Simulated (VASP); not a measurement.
# C6H6 in VASP: notebook

One molecule, C6H6, is run at these levels: optB86b-vdW, rev-vdW-DF2, LDA, PBEsol, PBE+D3; tasks: single point.

All numbers are computed with VASP 6.6.1; they aren't measurements. Logs are shortened: lines on timing, memory, paths and dates and some standing lists are left out, and cuts for length are marked.

### 1 Starting point

The cell holds a molecule in a box, 12 atoms: a = 15.147 Å, b = 15.647 Å, c = 16.147 Å, α = 90.00°, β = 90.00°, γ = 90.00°.

### 2 Single point, optB86b-vdW

File INCAR:

```
PREC = Accurate ; ENCUT = 400
EDIFF = 1E-6 ; ISMEAR = 0
SIGMA = 0.01 ; LREAL = F
LASPH = T ; NELM = 100
ALGO = Normal ; ISIF = 2
LWAVE = F ; LCHARG = F
GGA = MK ; LUSE_VDW = T
AGGAC = 0.0 ; PARAM1 = 0.1234
PARAM2 = 1.0 ; NBANDS = 27
ISYM = 0
```

File KPOINTS:

```
Automatic mesh
0
Gamma
  1 1 1
```

File POSCAR:

```
HC                                      
1.0
   15.1466940185      0.0000000000      0.0000000000
    0.0000000000     15.6466940185      0.0000000000
    0.0000000000      0.0000000000     16.1466940185
  C               H             
     6     6
Selective dynamics
Direct
     0.5018848714000015    0.4736544040000013    0.5808117775999975   F   F   F
     0.4658197649500168    0.4228481361864411    0.5182504631524876   T   T   T
     0.4639486992684372    0.4526338339663813    0.4366904236038758   T   T   T
     0.4981444609727536    0.5332304708598765    0.4177611761409650   T   T   T
     0.5341627608898138    0.5840597361711949    0.4803688528373751   T   T   T
     0.5360231474458309    0.5542513494561472    0.5619212810894376   T   T   T
     0.5033570474463344    0.4503615733557830    0.6445368563475976   T   T   T
     0.4391396001546097    0.3599006675379799    0.5332827760485980   T   T   T
     0.4357789163798990    0.4129652503801257    0.3877633495857581   T   T   T
     0.4967165554466729    0.5564974772449541    0.3540351687533064   T   T   T
     0.5608342813136636    0.6470337065578786    0.4655504070819678   T   T   T
     0.5641067185272426    0.5938047216224530    0.6110138015694228   T   T   T
```

Potentials or basis: VASP PAW PBE potentials, release 64 (C, H).

Started as:

```sh
> cat potpaw_PBE.64/C/POTCAR potpaw_PBE.64/H/POTCAR > POTCAR
> mpirun -np 4 vasp_gam > vasp.out
```

OUTCAR:

```text
PREC = Accurate
   ENCUT = 400
   EDIFF = 1E-6
   ISMEAR = 0
   LREAL = F
   LASPH = T
   NELM = 100
   ISIF = 2
   GGA = MK
   ISYM = 0

 ion  position               nearest neighbor table
   1  0.502  0.474  0.581-   7 1.09   6 1.40   2 1.40
   2  0.466  0.423  0.518-   8 1.09   1 1.40   3 1.40
   3  0.464  0.453  0.437-   9 1.09   4 1.40   2 1.40
   4  0.498  0.533  0.418-  10 1.09   3 1.40   5 1.40
   5  0.534  0.584  0.480-  11 1.09   4 1.40   6 1.40
   6  0.536  0.554  0.562-  12 1.09   1 1.40   5 1.40
   7  0.503  0.450  0.645-   1 1.09
   8  0.439  0.360  0.533-   2 1.09
   9  0.436  0.413  0.388-   3 1.09
  10  0.497  0.556  0.354-   4 1.09
  11  0.561  0.647  0.466-   5 1.09
  12  0.564  0.594  0.611-   6 1.09

IMPORTANT INFORMATION: All symmetrisations will be switched off!
NOSYMM: (Re-)initialisation of all symmetry stuff for point group C_1.

----------------------------------------------------------------------------------------

                                     Primitive cell

  volume of cell :    3826.6968

  direct lattice vectors                    reciprocal lattice vectors
    15.146694018  0.000000000  0.000000000     0.066021008  0.000000000  0.000000000
     0.000000000 15.646694018  0.000000000     0.000000000  0.063911265  0.000000000
     0.000000000  0.000000000 16.146694018     0.000000000  0.000000000  0.061932182

  length of vectors
    15.146694018 15.646694018 16.146694018     0.066021008  0.063911265  0.061932182

  position of ions in fractional coordinates (direct lattice)
     0.501884871  0.473654404  0.580811778
     0.465819765  0.422848136  0.518250463
     0.463948699  0.452633834  0.436690424
     0.498144461  0.533230471  0.417761176
     0.534162761  0.584059736  0.480368853
     0.536023147  0.554251349  0.561921281
     0.503357047  0.450361573  0.644536856
     0.439139600  0.359900668  0.533282776
     0.435778916  0.412965250  0.387763350
     0.496716555  0.556497477  0.354035169
     0.560834281  0.647033707  0.465550407
     0.564106719  0.593804722  0.611013802

  ion indices of the primitive-cell ions
   primitive index   ion index
                 1           1
                 2           2
                 3           3
                 4           4
                 5           5
                 6           6
                 7           7
                 8           8
                 9           9
                10          10
[... 63 lines left out ...]
   EMIN   =  10.00;   EMAX   =-10.00  energy-range for DOS
   EFERMI =   0.00;   METHOD = LEGACY
   ISMEAR =     0;   SIGMA  =   0.01  broadening in eV -4-tet -1-fermi 0-gaus
   EFERMI_NEDOS =   21; number of points for ismear=-14 and -15
   IALGO  =     38    algorithm
   IMIX   =      4    mixing-type and parameters
     AMIX     =   0.40;   BMIX     =  1.00
     AMIX_MAG =   1.60;   BMIX_MAG =  1.00
  volume/ion in A,a.u.               =     318.89      2151.99
  Fermi-wavevector in a.u.,A,eV,Ry     =   0.325217  0.614572  1.439039  0.105766
  Thomas-Fermi vector in A             =   1.216020
   LORBIT       =      0    0 simple, 1 ext, 2 COOP (PROOUT), +10 PAW based schemes
   GGA     = MK    functional components
   LHFCALC =     F    Hartree Fock is set to
   AEXX    =    0.0000 exact exchange contribution
   IVDW_NL    =     1    kernel type
   BPARAM     = 6.3000
   IVDW    =     0    specifies the selected vdW correction
   LEPSILON=     F    determine dielectric tensor
   LRPA    =     F    only Hartree local field effects (RPA)
 non-spin polarized calculation
 Gauss-broadening in eV      SIGMA  =   0.01
  energy-cutoff  :      400.00
  volume of cell :     3826.70
 maximum number of plane-waves:     34822
 NGX is ok and might be reduce to    98
   NGX = 49   NGY = 51   NGZ = 53

 number of electron      29.9999998 magnetization

 Free energy of the ion-electron system (eV)
  ---------------------------------------------------
  ext. energy  EPLUGINS =         0.00000000
  ---------------------------------------------------
  free energy    TOTEN  =       -68.09634734 eV

  energy without entropy =      -68.09634734  energy(sigma->0) =      -68.09634734

 E-fermi :  -6.1397     XC(G=0):  -0.7035

 val. band max:       -6.2430674344   @ k =   0.0000   0.0000   0.0000
 cond. band min:      -1.1515146354   @ k =   0.0000   0.0000   0.0000
 fundamental gap:      5.0915527990
 Fermi energy:        -6.1396982772

 k-point     1 :       0.0000    0.0000    0.0000
  band No.  band energies     occupation
      1     -21.0718      2.00000
      2     -18.2934      2.00000
      3     -18.2904      2.00000
      4     -14.6912      2.00000
      5     -14.6829      2.00000
      6     -12.7586      2.00000
[... 19 lines left out ...]
     26       0.6303      0.00000
     27       0.7282      0.00000
 [bands above 27 left out]

------------------------ aborting loop because EDIFF is reached ----------------------------------------

  FORCE on cell =-STRESS in cart. coord.  units (eV):
  Direction    XX          YY          ZZ          XY          YZ          ZX
  --------------------------------------------------------------------------------------
  -------------------------------------------------------------------------------------
  Total       -1.2357320     -0.9337243     -0.9543888      0.1793085     -0.0001456      0.0675711
  in kB       -0.5173814     -0.3909355     -0.3995875      0.0750736     -0.0000609      0.0282909
  external PRESSURE =      -0.4359681 kB  Pullay stress =       0.0000000 kB

 VOLUME and BASIS-vectors are now :
 -----------------------------------------------------------------------------
  energy-cutoff  :      400.00
  volume of cell :     3826.70
      direct lattice vectors                 reciprocal lattice vectors
    15.146694018  0.000000000  0.000000000     0.066021008  0.000000000  0.000000000
     0.000000000 15.646694018  0.000000000     0.000000000  0.063911265  0.000000000
     0.000000000  0.000000000 16.146694018     0.000000000  0.000000000  0.061932182

 POSITION                                       TOTAL-FORCE (eV/Angst)
 -----------------------------------------------------------------------------------
      7.60190      7.41113      9.37819        -0.003906      0.015514     -0.041416
      7.05563      6.61618      8.36803         0.018208      0.045029     -0.013390
      7.02729      7.08222      7.05111         0.024101      0.030601      0.053061
      7.54524      8.34329      6.74546         0.001831     -0.020768      0.061618
      8.09080      9.13860      7.75637        -0.022151     -0.059511      0.022762
      8.11898      8.67220      9.07317        -0.018663     -0.026631     -0.038651
      7.62420      7.04667     10.40714         0.000832     -0.016633      0.047341
      6.65151      5.63126      8.61075        -0.020919     -0.043759     -0.008141
      6.60061      6.46154      6.26110        -0.022959     -0.034682     -0.041719
      7.52361      8.70735      5.71650        -0.001882      0.018062     -0.050293
      8.49479     10.12394      7.51710         0.023066      0.054074     -0.011635
      8.54435      9.29108      9.86585         0.022440      0.038703      0.020463
 -----------------------------------------------------------------------------------
    total drift:                                0.000002     -0.000267     -0.000597

  FREE ENERGIE OF THE ION-ELECTRON SYSTEM (eV)
  ---------------------------------------------------
  free  energy   TOTEN  =       -68.0963473445 eV

  energy  without entropy=      -68.0963473445  energy(sigma->0) =      -68.09634734

Total vdW correction in eV:      6.4523989
```

stdout:

```text
POSCAR found type information on POSCAR C H
 POSCAR found :  2 types and      12 ions
 scaLAPACK will be used
 -----------------------------------------------------------------------------
|                                                                             |
|                                                                             |
[... 33 lines left out ...]
|     I found NBANDS = 27. Now, NBANDS = 28.                                  |
|                                                                             |
 -----------------------------------------------------------------------------

 POSCAR, INCAR and KPOINTS ok, starting setup
 FFT: planning ... GRIDC
 FFT: planning ... GRID_SOFT
 FFT: planning ... GRID
 WAVECAR not read
 entering main loop
```

It took 13 min on 4 MPI ranks of Intel Xeon Platinum 8559C (Emerald Rapids), shared host; peak memory 1.9 GiB.

What came out:

```yaml
Free_energy: -68.0963 eV
Largest_force: 0.067 eV/Å
Gap_between_the_frontier_levels: 5.09 eV
```

Forces on the atoms (eV/Å):
```
C   -0.004  0.016 -0.041
C    0.018  0.045 -0.013
C    0.024  0.031  0.053
C    0.002 -0.021  0.062
C   -0.022 -0.060  0.023
C   -0.019 -0.027 -0.039
H    0.001 -0.017  0.047
H   -0.021 -0.044 -0.008
H   -0.023 -0.035 -0.042
H   -0.002  0.018 -0.050
H    0.023  0.054 -0.012
H    0.022  0.039  0.020
```

Levels at points of the mesh, in eV from the valence-band top:
```tsv
k point	band 13	band 14	band 15	band 16	band 17	band 18
(0.00, 0.00, 0.00)	-1.91	0.00	0.00	5.09	5.10	5.50
```

Caveat: the cutoff is under 1.25 times the usual one of these potentials, so pressure, stress and relaxed cells hold a basis-set (Pulay) error; the PAW data sets were made with another functional, which shifts forces and pressure a little.

### 3 Single point, rev-vdW-DF2

INCAR: that of step 2 with these lines changed.

```diff
@@ -8,3 +8,3 @@
 AGGAC = 0.0 ; PARAM1 = 0.1234
-PARAM2 = 1.0 ; NBANDS = 27
-ISYM = 0
+PARAM2 = 0.711357 ; ZAB_VDW = -1.8867
+NBANDS = 27 ; ISYM = 0
```

KPOINTS is that of step 2.

POSCAR is that of step 2.

Potentials or basis: VASP PAW PBE potentials, release 64 (C, H).

Started as:

```sh
> cat potpaw_PBE.64/C/POTCAR potpaw_PBE.64/H/POTCAR > POTCAR
> mpirun -np 4 vasp_gam > vasp.out
```

OUTCAR:

```text
PREC = Accurate
   ENCUT = 400
   EDIFF = 1E-6
   ISMEAR = 0
   LREAL = F
   LASPH = T
   NELM = 100
   ISIF = 2
   GGA = MK
   ISYM = 0

 ion  position               nearest neighbor table
   1  0.502  0.474  0.581-   7 1.09   6 1.40   2 1.40
   2  0.466  0.423  0.518-   8 1.09   1 1.40   3 1.40
   3  0.464  0.453  0.437-   9 1.09   4 1.40   2 1.40
   4  0.498  0.533  0.418-  10 1.09   3 1.40   5 1.40
   5  0.534  0.584  0.480-  11 1.09   4 1.40   6 1.40
   6  0.536  0.554  0.562-  12 1.09   1 1.40   5 1.40
   7  0.503  0.450  0.645-   1 1.09
[... 200 lines left out ...]
 -----------------------------------------------------------------------------
  energy-cutoff  :      400.00
  volume of cell :     3826.70
      direct lattice vectors                 reciprocal lattice vectors
    15.146694018  0.000000000  0.000000000     0.066021008  0.000000000  0.000000000
     0.000000000 15.646694018  0.000000000     0.000000000  0.063911265  0.000000000
     0.000000000  0.000000000 16.146694018     0.000000000  0.000000000  0.061932182

 POSITION                                       TOTAL-FORCE (eV/Angst)
 -----------------------------------------------------------------------------------
      7.60190      7.41113      9.37819        -0.004410      0.023480     -0.063840
      7.05563      6.61618      8.36803         0.027079      0.066570     -0.018500
      7.02729      7.08222      7.05111         0.033395      0.044126      0.070225
      7.54524      8.34329      6.74546         0.002270     -0.028673      0.083988
      8.09080      9.13860      7.75637        -0.030944     -0.080957      0.027925
      8.11898      8.67220      9.07317        -0.027984     -0.040305     -0.055811
      7.62420      7.04667     10.40714         0.000526     -0.011562      0.033058
      6.65151      5.63126      8.61075        -0.015300     -0.030083     -0.011482
      6.60061      6.46154      6.26110        -0.017021     -0.026043     -0.030720
      7.52361      8.70735      5.71650        -0.001581      0.012999     -0.035984
      8.49479     10.12394      7.51710         0.017433      0.040343     -0.008322
      8.54435      9.29108      9.86585         0.016538      0.030103      0.009463
 -----------------------------------------------------------------------------------
    total drift:                               -0.000007     -0.000233     -0.000592

  FREE ENERGIE OF THE ION-ELECTRON SYSTEM (eV)
  ---------------------------------------------------
  free  energy   TOTEN  =       -69.2713779031 eV

  energy  without entropy=      -69.2713779031  energy(sigma->0) =      -69.27137790

Total vdW correction in eV:      5.7825031
```

OSZICAR:

```text
N       E                     dE             d eps       ncg     rms          rms(c)
DAV:   1     0.225385259343E+03    0.22539E+03   -0.68533E+03    72   0.483E+02
DAV:   2     0.399227356376E+02   -0.18546E+03   -0.17139E+03   108   0.884E+01
DAV:   3    -0.621042717428E+02   -0.10203E+03   -0.10133E+03    80   0.714E+01
[... 18 lines left out ...]
DAV:  22    -0.692713681422E+02   -0.85105E-05   -0.16236E-07    64   0.178E-03    0.408E-04
DAV:  23    -0.692713719684E+02   -0.38261E-05   -0.10428E-07    60   0.136E-03    0.138E-04
DAV:  24    -0.692713750197E+02   -0.30514E-05   -0.76098E-08    64   0.121E-03    0.912E-05
DAV:  25    -0.692713771727E+02   -0.21530E-05   -0.73980E-08    60   0.113E-03    0.313E-05
DAV:  26    -0.692713779031E+02   -0.73038E-06   -0.14475E-08    72   0.600E-04
   1 F= -.69271378E+02 E0= -.69271378E+02  d E =-.307427E-46
```

Wall time 16 min (4 MPI ranks of Intel Xeon Platinum 8559C (Emerald Rapids), shared host); peak memory 1.9 GiB.

Results:

```yaml
Free_energy: -69.2714 eV
Largest_force: 0.091 eV/Å
Gap_between_the_frontier_levels: 5.08 eV
```

Forces on the atoms (eV/Å):
```
C   -0.004  0.023 -0.064
C    0.027  0.067 -0.018
C    0.033  0.044  0.070
C    0.002 -0.029  0.084
C   -0.031 -0.081  0.028
C   -0.028 -0.040 -0.056
H    0.001 -0.012  0.033
H   -0.015 -0.030 -0.011
H   -0.017 -0.026 -0.031
H   -0.002  0.013 -0.036
H    0.017  0.040 -0.008
H    0.017  0.030  0.009
```

Caveat: the cutoff is under 1.25 times the usual one of these potentials, so pressure, stress and relaxed cells hold a basis-set (Pulay) error; the PAW data sets were made with another functional, which shifts forces and pressure a little.

### 4 Single point, LDA

File INCAR:

```
PREC = Accurate ; ENCUT = 400
EDIFF = 1E-6 ; ISMEAR = 0
SIGMA = 0.01 ; LREAL = F
LASPH = T ; NELM = 100
ALGO = Normal ; ISIF = 2
LWAVE = F ; LCHARG = F
NBANDS = 27 ; ISYM = 0
```

KPOINTS is that of step 3.

POSCAR is that of step 3.

Potentials or basis: VASP PAW LDA potentials, release 64 (C, H).

Started as:

```sh
> cat potpaw_LDA.64/C/POTCAR potpaw_LDA.64/H/POTCAR > POTCAR
> mpirun -np 4 vasp_gam > vasp.out
```

It took 81 s on 4 MPI ranks of Intel Xeon Platinum 8559C (Emerald Rapids), shared host; peak memory 0.49 GiB.

The run converged. Its results:

```
Free energy                     : -80.6892 eV
Largest force                   : 0.628 eV/Å
Gap between the frontier levels : 5.08 eV
```

Forces on the atoms (eV/Å):
```
C   -0.016  0.203 -0.570
C    0.226  0.551 -0.137
C    0.244  0.350  0.459
C    0.013 -0.208  0.590
C   -0.230 -0.566  0.145
C   -0.237 -0.345 -0.445
H    0.002 -0.034  0.097
H   -0.040 -0.092  0.005
H   -0.044 -0.065 -0.080
H   -0.003  0.036 -0.100
H    0.043  0.102 -0.023
H    0.043  0.068  0.060
```

Levels at points of the mesh, in eV from the valence-band top:
| k point | band 12 | band 13 | band 14 | band 15 | band 16 | band 17 | band 18 | band 19 |
| --- | --- | --- | --- | --- | --- | --- | --- | --- |
| (0.00, 0.00, 0.00) | -1.74 | -1.74 | 0.00 | 0.00 | 5.08 | 5.08 | 5.97 | 6.58 |

Caveat: the cutoff is under 1.25 times the usual one of these potentials, so pressure, stress and relaxed cells hold a basis-set (Pulay) error. A hybrid or GW would open this gap; LDA tends to underestimate it.

### 5 Single point, PBEsol

INCAR: that of step 4 with these lines changed.

```diff
@@ -6,2 +6,3 @@
 LWAVE = F ; LCHARG = F
-NBANDS = 27 ; ISYM = 0
+GGA = PS ; NBANDS = 27
+ISYM = 0
```

KPOINTS is that of step 4.

POSCAR is that of step 4.

Potentials or basis: VASP PAW PBE potentials, release 64 (C, H).

Started as:

```sh
> cat potpaw_PBE.64/C/POTCAR potpaw_PBE.64/H/POTCAR > POTCAR
> mpirun -np 4 vasp_gam > vasp.out
```

It took 1.9 min on 4 MPI ranks of Intel Xeon Platinum 8559C (Emerald Rapids), shared host; peak memory 0.65 GiB.

It converged, with:

```
Free energy                     : -77.5570 eV
Largest force                   : 0.263 eV/Å
Gap between the frontier levels : 5.11 eV
```

Forces in eV/Å, atoms in the order of the input:
```
C   -0.008  0.081 -0.226
C    0.091  0.222 -0.057
C    0.101  0.142  0.195
C    0.006 -0.086  0.247
C   -0.095 -0.237  0.066
C   -0.095 -0.137 -0.181
H    0.002 -0.038  0.107
H   -0.044 -0.101  0.007
H   -0.048 -0.071 -0.088
H   -0.003  0.039 -0.111
H    0.047  0.112 -0.026
H    0.047  0.075  0.067
```

Levels at points of the mesh, in eV from the valence-band top:
```csv
k point,band 12,band 13,band 14,band 15,band 16,band 17,band 18,band 19
"(0.00, 0.00, 0.00)",-1.79,-1.78,0.00,0.00,5.11,5.11,5.84,6.43
```

Caveat: the cutoff is under 1.25 times the usual one of these potentials, so pressure, stress and relaxed cells hold a basis-set (Pulay) error; the PAW data sets were made with another functional, which shifts forces and pressure a little. A hybrid or GW would open this gap; PBEsol tends to underestimate it.

### 6 Single point, PBE+D3

INCAR: that of step 5 with these lines changed.

```diff
@@ -6,3 +6,3 @@
 LWAVE = F ; LCHARG = F
-GGA = PS ; NBANDS = 27
-ISYM = 0
+GGA = PE ; IVDW = 11
+NBANDS = 27 ; ISYM = 0
```

KPOINTS is that of step 5.

POSCAR is that of step 5.

Potentials or basis: VASP PAW PBE potentials, release 64 (C, H).

Started as:

```sh
> cat potpaw_PBE.64/C/POTCAR potpaw_PBE.64/H/POTCAR > POTCAR
> mpirun -np 4 vasp_gam > vasp.out
```

Run time: 1.9 min. Hardware: 4 MPI ranks of Intel Xeon Platinum 8559C (Emerald Rapids), shared host; peak memory 0.65 GiB.

It converged, with:

- Free energy: -76.1231 eV
- Largest force: 0.034 eV/Å
- Gap between the frontier levels: 5.10 eV
- Dispersion energy per atom: -0.007 eV

Forces on the atoms (eV/Å):
```
C   -0.002 -0.010  0.032
C   -0.011 -0.025  0.003
C   -0.006 -0.014 -0.003
C    0.000  0.005 -0.011
C    0.006  0.010  0.006
C    0.012  0.018  0.017
H    0.000 -0.001  0.004
H   -0.004 -0.002 -0.018
H   -0.005 -0.008 -0.008
H   -0.001  0.003 -0.007
H    0.006  0.012 -0.002
H    0.004  0.012 -0.013
```

Levels at points of the mesh, in eV from the valence-band top:
```
           k point  band 12  band 13  band 14  band 15  band 16  band 17  band 18  band 19
(0.00, 0.00, 0.00)    -1.87    -1.87     0.00     0.00     5.10     5.11     5.76     6.35
```

Caveat: the cutoff is under 1.25 times the usual one of these potentials, so pressure, stress and relaxed cells hold a basis-set (Pulay) error. PBE gaps usually lie below the measured ones, often by a third to a half.

### 7 The runs side by side

| level | potentials or basis | gap on the mesh (eV) | largest force (eV/Å) |
| --- | --- | --- | --- |
| optB86b-vdW | VASP PAW PBE potentials, release 64 (C, H) | 5.09 | 0.07 |
| rev-vdW-DF2 | VASP PAW PBE potentials, release 64 (C, H) | 5.08 | 0.09 |
| LDA | VASP PAW LDA potentials, release 64 (C, H) | 5.08 | 0.63 |
| PBEsol | VASP PAW PBE potentials, release 64 (C, H) | 5.11 | 0.26 |
| PBE+D3 | VASP PAW PBE potentials, release 64 (C, H) | 5.10 | 0.03 |

Alike in all rows: task single point; no spin polarisation; cell as given; k mesh 1 × 1 × 1; cutoff (eV) 400; smearing gaussian 0.01 eV.

Caveats: the cutoff is under 1.25 times the usual one of these potentials, so pressure, stress and relaxed cells hold a basis-set (Pulay) error; the PAW data sets were made with another functional, which shifts forces and pressure a little (some runs).

Total energies depend on the potentials used, so only differences within one code and one set of settings carry meaning.
